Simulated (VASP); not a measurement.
Write the native input for VASP 6.6.1 that does the following.

| Quantity | Value |
| --- | --- |
| Task | electrostatic potential |
| Functional | PBE |
| Potentials or basis | VASP PAW PBE potentials, release 64 (Al, N, Ga_d) |
| Cutoff | 520 eV |
| k mesh | 7 × 5 × 1 |
| Occupations | gaussian, width 0.05 eV |
| Spin | no spin polarisation |
| Further INCAR settings | ALGO = Fast; EDIFF = 1e-06 |

The structure of AlGaN2 (an interface model) lies in POSCAR:

```
AlGaN2                                  
1.0
    3.1377822191      0.0000000000      0.0000000000
    0.0000000000      4.4374941700      0.0000000000
    0.0000000000      0.0000000000     25.4360128586
  Al              N               Ga            
     8    16     8
Direct
     0.0000000000000000    0.0006477677145266    0.9970253435319730
     0.5000000000000000    0.5010791587534467    0.0579582758853713
     0.0000000000000000    0.0012065749545970    0.1186993807353843
     0.5000000000000000    0.5009733348335166    0.1797129581335253
     0.0000000000000000    0.0009621669336833    0.2405507436307216
     0.5000000000000000    0.5011375346770163    0.3015888370043767
     0.0000000000000000    0.0010087736573433    0.3623399737786268
     0.5000000000000000    0.5005314706918391    0.4232812639665278
     0.0000000000000000    0.2537003009469297    0.0577348169761796
     0.5000000000000000    0.7577105478007273    0.9979321619532907
     0.0000000000000000    0.2525725536284464    0.1796325838457141
     0.5000000000000000    0.7527960667202976    0.1188328998299829
     0.0000000000000000    0.2527241598873450    0.3014650834021679
     0.5000000000000000    0.7524504819558916    0.2406274608915556
     0.0000000000000000    0.2576881372743749    0.4223797651465688
     0.5000000000000000    0.7535196279603148    0.3625701130035381
     0.0000000000000000    0.2438967253769362    0.5498922982122100
     0.5000000000000000    0.7404082361495713    0.4849255117325546
     0.0000000000000000    0.2451932140873548    0.6780819782195588
     0.5000000000000000    0.7447542477539583    0.6138625055092175
     0.0000000000000000    0.2449211585987990    0.8063727447752742
     0.5000000000000000    0.7453128532553597    0.7421800950885793
     0.0000000000000000    0.2404673798546948    0.9353718868494230
     0.5000000000000000    0.7440951220398941    0.8703537821991367
     0.0000000000000000    0.0009077814940525    0.4857410470835571
     0.5000000000000000    0.5011722648927016    0.5497125226490638
     0.0000000000000000    0.0011499220469832    0.6139811906574972
     0.5000000000000000    0.5015855716853420    0.6780265520715307
     0.0000000000000000    0.0016563772012085    0.7422215243161774
     0.5000000000000000    0.5013077339450708    0.8062557266641274
     0.0000000000000000    0.0013309211073508    0.8705416916519079
     0.5000000000000000    0.5011318321204262    0.9345547996047046
```

The input as run:

INCAR

```
  ALGO = Fast
  EDIFF = 1E-6
  ENCUT = 520
  GGA = PE
  ISIF = 2
  ISMEAR = 0
  KPAR = 8
  LASPH = True
  LCHARG = True
  LREAL = False
  LVHAR = True
  LWAVE = False
  NELM = 100
  PREC = Accurate
  SIGMA = 0.05
```

KPOINTS

```
k-points
0
Gamma
  7 5 1
```

Potentials or basis: VASP PAW PBE potentials, release 64 (Al, N, Ga_d).

Command:

```bash
$ cat potpaw_PBE.64/Al/POTCAR potpaw_PBE.64/N/POTCAR potpaw_PBE.64/Ga_d/POTCAR > POTCAR
$ mpirun -np 8 vasp_std > vasp.out
```

Results of the run:

The pressure is 2.3 GPa and the largest force is 0.015 eV/Å. The band gap on the k mesh is 2.08 eV, direct.

Wall time 2.5 min on 8 MPI ranks on Intel(R) Xeon(R) Platinum 8559C (Emerald Rapids), with other jobs on the host, peak memory 0.62 GiB a rank.
